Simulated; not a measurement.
Computed with an electronic-structure code, DFT PBE, scalar-relativistic, plane waves, PAW. All cells share a 420 eV cutoff and Γ-centred k meshes spaced at most about 0.3 Å⁻¹ (about 0.25 or finer for metals, 2π included). No spin polarisation.

Each guess is relaxed in cell and atoms at zero pressure, on a coarse mesh first where it starts far from rest and then on a converged one. The steps can't lower the symmetry of the start, but it can rise. Energies are static (0 K, no zero-point motion).

Two unrelaxed guesses for SiSn5:

A.

```cif
data_structure
_symmetry_space_group_name_H-M 'P6/mmm'
_symmetry_Int_Tables_number 191
_cell_length_a 6.3215
_cell_length_b 6.3215
_cell_length_c 4.8630
_cell_angle_alpha 90.000
_cell_angle_beta 90.000
_cell_angle_gamma 120.000
_cell_volume 168.30
loop_
_atom_site_label
_atom_site_type_symbol
_atom_site_symmetry_multiplicity
_atom_site_Wyckoff_symbol
_atom_site_fract_x
_atom_site_fract_y
_atom_site_fract_z
_atom_site_occupancy
Si1 Si 1 b 0.00000 0.00000 0.50000 1
Sn1 Sn 2 d 0.33333 0.66667 0.50000 1
Sn2 Sn 3 g 0.50000 0.00000 0.50000 1
```

B.

```cif
data_structure
_symmetry_space_group_name_H-M 'P6/mmm'
_symmetry_Int_Tables_number 191
_cell_length_a 6.2449
_cell_length_b 6.2449
_cell_length_c 4.8646
_cell_angle_alpha 90.000
_cell_angle_beta 90.000
_cell_angle_gamma 120.000
_cell_volume 164.30
loop_
_atom_site_label
_atom_site_type_symbol
_atom_site_symmetry_multiplicity
_atom_site_Wyckoff_symbol
_atom_site_fract_x
_atom_site_fract_y
_atom_site_fract_z
_atom_site_occupancy
Si1 Si 1 a 0.00000 0.00000 0.00000 1
Sn1 Sn 2 c 0.33333 0.66667 0.00000 1
Sn2 Sn 3 g 0.50000 0.00000 0.50000 1
```

Task: Where do they end, and which end is lower?

Result: B ends lower, by 0.33 eV/atom. A: P6/mmm at 28.0 Å³/atom → P6/mmm at 43.8 Å³/atom; B: P6/mmm at 27.4 Å³/atom → P6/mmm at 29.5 Å³/atom. Counting Sn atoms around Si (those within 1.25 times the shortest such distance or 1.15 times the sum of covalent radii; a plus sign parts nearer from farther groups; the shortest distance is added where it is long for a bond), the end of A has Si 6+18 from 5.1 Å and the end of B has Si 6+12 from 3.4 Å. End of A. Conventional cell: a = 10.222 Å, c = 2.904 Å. Si has 2 Si at 2.90 Å; Sn on a site of symmetry -6m2 is surrounded by 5 Sn at 2.90–2.95 Å; Sn on a site of symmetry mmm has 4 Sn at 2.90–2.95 Å. End of B. Conventional cell: a = 5.962 Å, c = 5.753 Å. Si has 6 Sn at 3.44 Å and 12 Sn at 4.14 Å; Sn on a site of symmetry -6m2 is surrounded by 9 Sn at 3.35–3.44 Å and 3 Si at 3.44 Å; Sn on a site of symmetry mmm has 4 Sn at 2.98 Å and 4 Sn at 3.35 Å.

Ends held by symmetry can be saddle points. Neither end is the lowest form computed: that has Si and Sn ordered on diamond sites, space group P-3m1 (No. 164) and lies 0.38 eV/atom below the better end. Even the lowest of the cells shown lies +0.50 eV/atom against the elements. Some types were kept out of the candidates beforehand, so the set may lack a known form.
